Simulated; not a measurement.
**CsCl-type SrTl**

**The experiment.** The Crystallography Open Database holds a cell as deposited of cubic SrTl (space group Pm-3m), temperature not stated (1966): a = 4.038 Å, 32.92 Å³/atom.

Computed with an electronic-structure code (plane waves, PAW, 420 eV cutoff): PBE, scalar-relativistic, no spin polarisation, Γ-centred 8×8×8 mesh, 0.05 eV Gaussian smearing; PAW files: the program's generated set soft_2.

```yaml
crystal:
  lattice:
    - [4.11104, 0.00000, 0.00000]
    - [0.00000, 4.11104, 0.00000]
    - [0.00000, 0.00000, 4.11104]
  atoms:
    - { symbol: Sr, position: [0.00000, 0.00000, 0.00000] }
    - { symbol: Tl, position: [0.50000, 0.50000, 0.50000] }
```

The start was a prototype's sites filled with these elements; the Crystallography Open Database holds the compound in this structure.

The geometry was relaxed with PBE and stays fixed; the gap of the first row includes a band path, the others are on their meshes. A negative pressure means that the level wants a smaller cell.

```csv
level,k-mesh,gap (eV),P (GPa),rough cost (core-min)
PBE,8×8×8,metal,0.0,–
PBE with spin–orbit coupling,8×8×8,metal,-0.4,0.4
r²SCAN,"8×8×8, 500 eV",metal,-1.0,0.14
```

Problem. What do the gap and the pressure become under PBEsol (8×8×8)?

Solution. Gap zero (metallic), pressure -1.8 GPa; cost about 3 core-seconds.

Problem. What do the gap and the pressure become under LDA (8×8×8)?

Solution. Gap zero (metallic), pressure -3.2 GPa; cost roughly 3 core-seconds.

**Reading the ladder.**

To first order a pressure P at this geometry moves the equilibrium volume by ΔV/V ≈ P/B0, with B0 = 27 GPa from PBE's equation of state: PBE with spin–orbit coupling −0.43/26.6 = −1.6 %, about 34.2 Å³/atom; r²SCAN −0.97/26.6 = −3.6 %, about 33.5 Å³/atom; PBEsol −1.78/26.6 = −6.7 %, about 32.4 Å³/atom (from 34.74). These are estimates, not relaxations, and those over 6 % overshoot where the cell shrinks, since it stiffens.

The pressures rise from LDA over PBEsol to PBE. The gradient terms favour an uneven density and so weaken the binding; PBEsol's are smaller than PBE's, and LDA has none.

**Comparison.** The computed cell (4.111 Å, 34.74 Å³/atom) differs from the database's by +5.5 % in volume, about +1.8 % in length. PBE usually overestimates volumes, but by less than this. The static lattice also lacks zero-point motion and thermal expansion, roughly 1.3 to 3.4 % in volume at 300 K (room temperature assumed) by Grüneisen's rule, γ·3k_BT/(B0·V0) with γ of 1 to 2.5, so its own overestimate is larger than the figure. Spin–orbit coupling, left out, also moves the volume of such heavy elements' compounds. The database's entry may also be off.

Pressures are a third of the stress tensor's trace; costs are rough, on shared cores (Arm Neoverse V1).

SrTl is metallic at every level, and electron counting already requires it. Sr and Tl together supply an odd number of valence electrons per primitive cell, so without magnetic order or a larger cell no set of doubly degenerate bands can be exactly filled. Spin–orbit coupling doesn't change this, because inversion and time reversal preserve the degeneracy. The agreement between functionals is therefore no independent test of the metallic state. Chemically, electropositive Sr donates charge into Tl p states, which probably remain partly filled.

The volume is the more sensitive result. Spin–orbit coupling favours a smaller cell, plausibly because it stabilises the more compact of the split Tl p levels, but its estimated shift covers only part of the excess over the deposited volume. PBEsol comes close to that volume, so the choice of gradient correction could account for most of the mismatch without an error in the database entry. Metallicity in the cubic cell doesn't establish its stability against a symmetry-lowering distortion.
